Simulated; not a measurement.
Level of theory: DFT PBE, scalar-relativistic, plane waves, PAW. Settings: cutoff 420 eV, Γ-centred meshes spaced at most about 0.3 Å⁻¹, and about 0.25 Å⁻¹ or finer for metals (2π included), Gaussian smearing. No spin polarisation.

These are static total energies at zero pressure.

**Question.** Order these relaxed structures of Sc3B2P by energy, lowest first, with the energy over the lowest of them.
1.

```
CELL_PARAMETERS angstrom
6.37803 0.00000 0.00000
-3.18901 5.52354 0.00000
0.00000 0.00000 3.03430
ATOMIC_POSITIONS crystal
Sc 0.00000 0.50000 0.00000
Sc 0.50000 0.50000 0.00000
Sc 0.50000 0.00000 0.00000
B 0.66667 0.33333 0.50000
B 0.33333 0.66667 0.50000
P 0.00000 0.00000 0.50000
```

2.

```
CELL_PARAMETERS angstrom
3.21501 1.85619 3.00685
-3.21501 1.85619 3.00685
0.00000 -3.71237 3.00685
ATOMIC_POSITIONS crystal
Sc 0.00000 0.50000 0.50000
Sc 0.50000 0.50000 0.00000
Sc 0.50000 0.00000 0.50000
B 0.09009 0.09009 0.09009
B 0.90991 0.90991 0.90991
P 0.50000 0.50000 0.50000
```

**Answer.** 2 (0 meV/atom), 1 (257 meV/atom). Forms: cell 2 R-3m; cell 1 P6/mmm. Counting B or P atoms around Sc (for each partner element, those within 1.25 times its shortest distance or 1.15 times the sum of covalent radii, where it is the nearest in units of that sum or under 1.3; a plus sign parts groups by distance over the sum of covalent radii): cell 2 has Sc 2+2+4; cell 1 has Sc 4+4. Cell 2 holds B–B pairs (shortest 1.63 Å); in cell 1 the shortest B–B distance is 3.03 Å. Both come from invented guesses.

Cells relaxed within their symmetry can be saddle points. Some types were kept out of the candidates beforehand, so the set may lack a known form.
